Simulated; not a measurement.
An input:

```yaml
crystal:
  lattice:
    - [0.0, 3.0236068398, 3.0236068398]
    - [3.0236068398, 0.0, 3.0236068398]
    - [3.0236068398, 3.0236068398, 0.0]
  atoms:
    - { symbol: Al, position: [0.125, 0.125, 0.125] }
    - { symbol: Al, position: [0.875, 0.875, 0.875] }
hamiltonian:
  xc: pbe
  pseudopotentials:
    kind: paw
    paw:
      Al: "pseudopotentials/Al.paw"
basis:
  ecutwfc: 420
  fft_grid_basis: typed
kpoints:
  mp_grid: { grid: [15, 15, 15], shift: [0, 0, 0] }
magnetization:
  spin_polarized: false
scf:
  occupations: { method: fermi_dirac, width: 0.1 }
```

and its output:

```
Engine: dft, x86_64-unknown-linux-gnu
Pseudopotentials: kind: paw
Pseudopotential: Al, paw, valence charge 3, recommended cutoff 420 eV (normal) 
Functional definition: PBE
  parameter kappa = 0.804
  parameter beta = 0.06672455060314922
  exchange = pbe_x(kappa = kappa, mu = beta*pi^2/3)
  correlation = pbe_c(beta = beta)
Crystal: 2 atoms, lattice volume = 55.285 Å³
Basis set: ecut = 420 eV, 1067 PW (Γ)
Bands: 7, of which v1, the nominal top of the filled ones, is band 3 counted from 1 (2 counted from 0)
Symmetry: 48 space group operations
Space group: Fd-3m (ITA 227), of the structure as read, at distance tolerance 3.8e-5 Å
k-points: 120 of 3375
Non-local potential: Al, projectors of the file, l = 0: 2, l = 1: 2, l = 2: 1
PAW form: soft (Blöchl's): semilocal exchange-correlation on the pseudo side does not see the compensation charge
PAW one-centre angular grid: Al, 110 points (default); XC on 64 Gauss nodes
Initial density: superposition of atomic densities (neutral atoms: chi_scale 0, normalization atom), corrected by the library's trained network
Initial wavefunctions: pseudopotential atomic-orbital guess
Functional: x = pbe(κ = 0.804, μ = 0.2195149727645171), c = pbe(β = 0.06672455060314922)
SCF iter   1: F=—  HF=-1073.535166 eV  |F-HF|=—  |Δ(HF+E_count)|=         —  Δρ=9.49e-4  dr2=3.83e-4  ethr=1.77e-3  ⟨swp⟩=5.6  Hψ=7655  notcnv=0
SCF iter   2: F=—  HF=-1073.535781 eV  |F-HF|=—  |Δ(HF+E_count)|=   6.15e-4  Δρ=6.23e-4  dr2=1.76e-4  ethr=6.39e-6  ⟨swp⟩=2.5  Hψ=2064  notcnv=0
SCF iter   3: F=—  HF=-1073.536321 eV  |F-HF|=—  |Δ(HF+E_count)|=   5.40e-4  Δρ=6.11e-5  dr2=4.21e-6  ethr=2.94e-6  ⟨swp⟩=2.0  Hψ=1198  notcnv=0
SCF iter   4: F=—  HF=-1073.536325 eV  |F-HF|=—  |Δ(HF+E_count)|=   4.09e-6  Δρ=3.07e-5  dr2=8.49e-7  ethr=7.02e-8  ⟨swp⟩=2.0  Hψ=1197  notcnv=0
iter 5 did not close the SCF: its close was put off for the readings that it lacked (scf_convergence_deferred on its scf_iter line)
SCF iter   5: F=-1073.536325 eV  HF=-1073.536325 eV  |F-HF|=9.51e-9  |Δ(HF+E_count)|=   2.00e-7  Δρ=6.76e-6  dr2=3.57e-8  ethr=1.42e-8  ⟨swp⟩=1.5  Hψ=930  notcnv=0
SCF iter   6: F=-1073.536325 eV  HF=-1073.536325 eV  |F-HF|=4.66e-11  |Δ(HF+E_count)|=   6.22e-9  Δρ=1.76e-7  dr2=1.48e-11  ethr=5.96e-10  ⟨swp⟩=1.0  Hψ=2329  notcnv=0
SCF 1 converged in 6 iterations: F = -1073.536325 eV  dr2 = 1.48e-11
SCF converged after 6 iterations
Free energy (F): -1073.536325 eV
Harris-Foulkes:  -1073.536325 eV  (|F-HF|=4.66e-11)
Internal energy: -1073.484385 eV  (E = F + TS)
E sigma→0 (E₀):  -1073.510355 eV
Entropy (-TS):   -0.051939 eV (-25.970 meV/atom)
Fermi energy:    2.745322 eV
--- Per-component energies (eV) ---
  E_band       = -2.328480
  E_kinetic    = 39.656160
  E_local      = -14.914324  (includes V_loc(G=0)·N_el)
  E_nonlocal   = 22.331303
  E_hartree    = 5.520993
  E_xc         = -75.801405
  E_vxc        = -52.945280  (∫ρ·V_xc dr)
  E_paw        = -934.833555  (= ΣΔE_a)
  E_vpaw       = -7.498309  (= ΣTr[D̂ρ^β])
  E_aug_tail   = -0.000004  (compensation charges beyond the density's cutoff)
  E_ewald      = -115.443554
  E_smearing   = -0.051939  (= −TS)
  E_closure    = 0.000000  (closes the sum)
  Σ components = -1073.536325   (vs F -1073.536325, Δ=0.00e0)
```

Run time: the run behind this (2 atoms in its input) took 2.5 s (wall time) on one thread (processor not recorded). The program was a development build.
